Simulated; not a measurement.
Method: DFT PBE, scalar-relativistic, plane waves, PAW. All cells share a 420 eV cutoff and Γ-centred k meshes spaced at most about 0.3 Å⁻¹ (about 0.25 or finer for metals, 2π included). Spin is collinear in cells that carry moments; the others ran without spin or lost their moments.

These are static total energies at zero pressure.

Two relaxed structures of ScF6:

1. (no moments) Space group P-1 (No. 2), triclinic, a = 5.645 Å, b = 5.652 Å, c = 9.066 Å, α = 87.1°, β = 87.1°, γ = 60.1°. Sc is surrounded by 6 F at 2.05 Å; F on its first site is surrounded by 1 F at 1.42 Å; F on its second site has 1 F at 1.42 Å; F on its third site is surrounded by 1 F at 1.42 Å; F on its fourth site has 2 Sc at 2.05 Å; 2 more sites not described.

2. (parallel moments up to 0.4 μB) Space group P4/mmm (No. 123), tetragonal, a = 4.100 Å, c = 6.352 Å. Sc is surrounded by 6 F at 1.99–2.05 Å; F on a site of symmetry 4mm is surrounded by 1 F at 1.40 Å; F on a site of symmetry mmm has 2 Sc at 2.05 Å; around F on a second site of symmetry 4mm lie 1 Sc at 1.99 Å and 1 F at 2.36 Å.

**Question.** Which is lower in energy, and by how much?

**Answer.** Cell 1 is lower, by 133 meV/atom. Cell 1 has space group P-1 (No. 2), 17.9 Å³/atom and a gap of 3.27 eV on its mesh; cell 2 has space group P4/mmm (No. 123), 15.3 Å³/atom and no gap. Cell 1 and cell 2 both hold F–F pairs. Their magnetic states differ too. Origin: cell 1, invented, then shaken at random and relaxed again; cell 2, invented.

No dispersion correction is applied, so the spacing and binding between layers, chains or molecules are poorly described (P-1, P4/mmm), and this can change margins and order among such cells. Kohn–Sham gaps at this level usually fall short of measured ones. Another magnetic order may lie lower. Cells relaxed within their symmetry can be saddle points.
